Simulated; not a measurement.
Level of theory: DFT PBE, scalar-relativistic, plane waves, PAW, and for the lanthanide a 4f-in-core norm-conserving potential. Several structures of HoNbSe₃ were relaxed, and the powder pattern of one of them was computed from 10° to 70° in 2θ (λ = 1.5406 Å; lines under 1 % are left out).

Cu Kα1 powder pattern (kinematic, no thermal factors).
```tsv
2θ (°)	relative intensity
13.45	100
22.70	14
25.85	16
27.09	7
29.25	58
32.84	24
36.88	50
37.80	34
39.43	29
41.14	1
43.75	5
45.33	8
46.36	6
49.23	33
50.20	15
53.15	17
55.09	11
55.87	3
56.43	2
58.52	1
59.27	2
59.81	7
60.02	3
60.66	3
61.82	14
62.55	2
63.90	4
67.05	12
68.84	6
69.34	1
```

Question: Which structure gives it?
A.

```cif
data_structure
_symmetry_space_group_name_H-M 'P6mm'
_symmetry_Int_Tables_number 183
_cell_length_a 4.6960
_cell_length_b 4.6960
_cell_length_c 7.8049
_cell_angle_alpha 90.000
_cell_angle_beta 90.000
_cell_angle_gamma 120.000
_cell_volume 149.06
loop_
_atom_site_label
_atom_site_type_symbol
_atom_site_symmetry_multiplicity
_atom_site_Wyckoff_symbol
_atom_site_fract_x
_atom_site_fract_y
_atom_site_fract_z
_atom_site_occupancy
Ho1 Ho 1 a 0.00000 0.00000 0.93022 1
Nb1 Nb 1 a 0.00000 0.00000 0.28281 1
Se1 Se 2 b 0.33333 0.66667 0.16971 1
Se2 Se 1 a 0.00000 0.00000 0.59337 1
```

B.

```cif
data_structure
_symmetry_space_group_name_H-M 'Pm-3m'
_symmetry_Int_Tables_number 221
_cell_length_a 5.0112
_cell_length_b 5.0112
_cell_length_c 5.0112
_cell_angle_alpha 90.000
_cell_angle_beta 90.000
_cell_angle_gamma 90.000
_cell_volume 125.84
loop_
_atom_site_label
_atom_site_type_symbol
_atom_site_symmetry_multiplicity
_atom_site_Wyckoff_symbol
_atom_site_fract_x
_atom_site_fract_y
_atom_site_fract_z
_atom_site_occupancy
Ho1 Ho 1 b 0.50000 0.50000 0.50000 1
Nb1 Nb 1 a 0.00000 0.00000 0.00000 1
Se1 Se 3 d 0.50000 0.00000 0.00000 1
```

C.

```cif
data_structure
_symmetry_space_group_name_H-M 'P4mm'
_symmetry_Int_Tables_number 99
_cell_length_a 4.8700
_cell_length_b 4.8700
_cell_length_c 6.5771
_cell_angle_alpha 90.000
_cell_angle_beta 90.000
_cell_angle_gamma 90.000
_cell_volume 155.99
loop_
_atom_site_label
_atom_site_type_symbol
_atom_site_symmetry_multiplicity
_atom_site_Wyckoff_symbol
_atom_site_fract_x
_atom_site_fract_y
_atom_site_fract_z
_atom_site_occupancy
Ho1 Ho 1 a 0.00000 0.00000 0.79943 1
Nb1 Nb 1 b 0.50000 0.50000 0.72612 1
Se1 Se 2 c 0.00000 0.50000 0.58198 1
Se2 Se 1 b 0.50000 0.50000 0.08310 1
```

Answer: C. Its strongest line, at 2θ = 13.45°, has d = λ/(2 sin θ) = 6.577 Å and is the (0 0 1) reflection of the conventional P4mm cell with a = 4.870 Å, c = 6.577 Å. The others have their strongest lines at 21.8° (A); 35.8° (B).

The cells needn't be stable.

The lanthanide is trivalent by construction, without f bands, f moments or other valences.
